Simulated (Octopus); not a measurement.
**NbW in Octopus: convergence with k mesh**

Input of the first run (k mesh 3 × 3 × 3); the others differ in this setting and in those tied to it:

File inp:

```
CalculationMode = gs
UnitsOutput = eV_Angstrom
PeriodicDimensions = 3
ExperimentalFeatures = yes
PseudopotentialSet = hgh_lda
%LatticeParameters
 1*angstrom | 1*angstrom | 1*angstrom
%
%LatticeVectors
 0 | 2.67934 | 2.67934
 2.67934 | 0 | 2.67934
 2.67934 | 2.67934 | 0
%
%ReducedCoordinates
 "Nb" | 0 | 0 | 0
 "W" | 0.5 | 0.5 | 0.5
%
%Spacing
 0.23682244*angstrom | 0.23682244*angstrom | 0.23682244*angstrom
%
DerivativesOrder = 8
%KPointsGrid
 3 | 3 | 3
%
KPointsUseSymmetries = yes
XCFunctional = gga_x_pbe + gga_c_pbe
SmearingFunction = fermi_dirac
Smearing = 0.15*eV
ExtraStates = 10
Eigensolver = chebyshev_filter
ConvRelDens = 1e-6
MaximumIter = 120
SCFCalculateStress = yes
```

Potentials or basis: hgh_lda (LDA).

Command:

```console
$ OMP_NUM_THREADS=1 octopus > out.log
```

The cell was built by a generator and needn't be a form met in nature.

Hardware: 1 thread of Arm Neoverse V1 (shared host).

| k mesh | energy less the tightest run, at zero smearing (meV/atom) | pressure (GPa) | SCF cycles | CPU time (s) | peak memory (GiB) |
| --- | --- | --- | --- | --- | --- |
| 1 × 1 × 1 | crashed | - | - | - | - |
| 3 × 3 × 3 | -84.24 | -9.41 | 15 | 12 | 0.07 |
| 4 × 4 × 4 | -1.11 | -8.77 | 15 | 21 | 0.1 |
| 5 × 5 × 5 | -0.44 | -10.38 | 14 | 25 | 0.11 |
| 7 × 7 × 7 | -4.26 | -9.93 | 14 | 47 | 0.17 |
| 8 × 8 × 8 | 6.36 | -9.68 | 14 | 69 | 0.23 |
| 9 × 9 × 9 | 0.00 | -9.79 | 14 | 84 | 0.27 |

Not settled before the last step: the energy (to 1 meV/atom), the pressure (to 0.1 GPa). Meshes of other sizes hit other points, so gaps and Fermi surfaces needn't settle smoothly. The tightest run that finished is the yardstick and may itself not be fully converged.

Caveat, for the tightest run too: this is an older set of potentials, less accurate than current ones; the potentials were made for another functional, which shifts forces and pressure. The run has no spin-orbit coupling, so splittings on W are missing.
